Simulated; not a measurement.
# Energy ranking of Ge3P5 structures

Method: DFT PBE, scalar-relativistic, plane waves, PAW. All cells share a 420 eV cutoff and Γ-centred k meshes spaced at most about 0.3 Å⁻¹ (about 0.25 or finer for metals, 2π included). No spin polarisation.

The zero of energy is the elements' standard structures at the same level; no fitted shifts are applied. The references include black phosphorus.

All energies are static (0 K, no zero-point motion). Larger cells and other orderings weren't all tried, so the list isn't exhaustive. The k mesh leaves some 4 meV/atom of noise in the energy of each metallic cell. No dispersion correction is applied, so the spacing and binding between layers, chains or molecules are poorly described (P-3m1), and this can change margins and order among such cells. Kohn–Sham gaps at this level usually fall short of measured ones. In R3m at 17.8 Å³/atom, Pm-3m, I4/mmm at 16.8 Å³/atom, R3m at 22.3 Å³/atom an odd number of electrons in the primitive cell allows no gap without spin; a larger cell or a magnetic state could open one. The reference form of P is held partly by dispersion forces, which this level lacks.

Invented guesses were relaxed alike, and ends that match in structure were merged. ΔE counts from the first row. Coordination counts P atoms around Ge (those within 1.25 times the shortest such distance or 1.15 times the sum of covalent radii, 1.27 where that leaves under three; a plus sign parts nearer from farther groups; a slash parts the counts of unlike sites). The ends were matched against large subsets of the Crystallography Open Database and the Materials Project, so a missing match doesn't prove that a structure is unreported.

```
#                         reached from  type and space group  atoms  Å³/atom  coordination  ΔE (meV/atom)  gap on mesh (eV)  in databases
1  a cell proposed by chemical analogy         R3m (No. 160)      8     17.8        Ge 3+3              0              0.00      no match
2  a cell proposed by chemical analogy       P-3m1 (No. 164)     16     24.7          Ge 3              6              0.58      no match
3  a cell proposed by chemical analogy       Pm-3m (No. 221)      8     16.8          Ge 6             54              0.00      no match
4                          random cell      I4/mmm (No. 139)      8     16.8          Ge 6             65              0.00      no match
5  a cell proposed by chemical analogy         R3m (No. 160)      8     22.3        Ge 3+1             80              0.00      no match
6                          random cell      I4/mmm (No. 139)      8     16.8        Ge 4/5            102              0.00      no match
```

The lowest: Space group R3m (No. 160), trigonal, a = 7.215 Å, c = 9.493 Å. Ge is surrounded by 3 P at 2.43–2.49 Å and 3 P at 2.78–2.81 Å; P on a site of symmetry m is surrounded by 1 P at 2.25 Å, 2 Ge at 2.49 Å and 2 Ge at 2.78 Å; P on a site of symmetry 3m has 3 Ge at 2.43 Å and 3 Ge at 2.81 Å; P on a second site of symmetry 3m has 3 P at 2.25 Å. Its energy over the elements is +0.05 eV/atom. The separate elements lie lower, so it is unstable against them. An observed structure of this formula, if there is one, may be missing.

```
Ge P
1.0
     3.60744    2.08276    3.16426
    -3.60744    2.08276    3.16426
     0.00000   -4.16552    3.16426
Ge P
3 5
Direct
  0.77149 0.26231 0.26231
  0.26231 0.77149 0.26231
  0.26231 0.26231 0.77149
  0.73897 0.73897 0.20927
  0.23717 0.23717 0.23717
  0.77950 0.77950 0.77950
  0.73897 0.20927 0.73897
  0.20927 0.73897 0.73897
```

The second: Space group P-3m1 (No. 164), trigonal, a = 3.577 Å, c = 35.670 Å. Around Ge on its first site lie 3 P at 2.34 Å and 1 Ge at 2.48 Å; around Ge on its second site lie 3 P at 2.34 Å and 1 Ge at 2.48 Å; around Ge on its third site lie 3 P at 2.34 Å and 1 Ge at 2.48 Å; P on its first site has 3 P at 2.38 Å; 4 more sites not described. Counting P atoms around Ge, the first has Ge 3+3 and the second has Ge 3. The first holds P–P units of three or more atoms (shortest 2.25 Å); the second holds Ge–Ge pairs (shortest 2.48 Å) and P–P nets (shortest 2.38 Å). Cells relaxed within their symmetry can be saddle points. Some structure types and database cells were kept out of the candidates from the start, so a known form may be missing.
